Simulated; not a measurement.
# An added Mg started as a split pair with a Ti atom in cubic perovskite SrTiO3, 41 atoms, charge +2

All numbers come from an electronic-structure code (PAW, plane waves, no spin–orbit coupling) at the single k point (¼, ¼, ¼) without its symmetry partners. The atoms were relaxed with PBEsol in a fixed cell; other functionals are single points on those atoms unless said otherwise. The valence top and gap of the host come from its small cell on a dense mesh, with the band extrema sought between the mesh points, lined up by the mean potential, PBEsol gap 1.85 eV, HSE06 gap 3.37 eV. The charge correction uses an assumed dielectric constant of 300.

Cell: a = 7.783 Å, b = 7.783 Å, c = 7.783 Å, α = 90.00°, β = 90.00°, γ = 90.00°.

Nearest atoms after relaxation, from the placed atom (for vacancies from the middle of the vacant sites): O at 1.90 Å, O at 1.93 Å, O at 1.94 Å, O at 2.19 Å, O at 2.20 Å, O at 2.25 Å, Ti at 2.45 Å, Sr at 3.08 Å.

Chemical potentials μ are those of reference phases of the elements at zero temperature by the same functional (the usual solids, diamond for C, grey Sn, and the molecules H2, N2, O2, F2, Cl2, Br2 and S8).

```tsv
functional	E(defect) − E(host) − Σ nμ + q·E_VBM (eV)	monopole (eV)	alignment (eV)	formation energy at E_F = VBM (eV)	moment (μB)	wall time, shared host
PBEsol	-0.89	0.03	-0.82	-1.68	0 (no spin)	2.5 min on NVIDIA H100 (relaxation)
```

(1) Estimate the formation energy and moment that HSE06 gives on these atoms.

(2) How does the monopole term follow by hand for this cubic cell?

HSE06 one-electron levels near the gap (the ten most localised at most), from the host's valence top, not corrected for the charge's images:

| level (eV) | spin | filling | atoms sharing it | element of the atom with most weight |
| --- | --- | --- | --- | --- |
| -0.23 | both | 2.00 | 16.9 | spread |
| -0.18 | both | 2.00 | 14.2 | spread |
| -0.07 | both | 2.00 | 15.8 | spread |
| 0.01 | both | 2.00 | 19.3 | spread |
| 0.06 | both | 2.00 | 15.2 | spread |
| 0.09 | both | 2.00 | 17.5 | spread |
| 0.11 | both | 2.00 | 20.5 | spread |
| 0.22 | both | 2.00 | 9.5 | O |

All elements are taken at their own reference at once; growth conditions shift these energies, within the limits that competing phases set.

The ideal cubic host may itself distort, and that gain is in these energies.

One k point and a cell of this size can leave errors of several tenths of an eV in such numbers.

Answers

(1) -3.03 eV at E_F = VBM (-2.23 eV before the monopole term 0.03 eV and the alignment -0.83 eV), moment 0 (no spin).

(2) q²·α·e²/(4πε₀)/(2εL) with the Madelung constant α = 2.837 and e²/4πε₀ = 14.40 eV·Å: 4 × 2.837 × 14.40 / (2 × 300 × 7.783) = 0.03 eV.
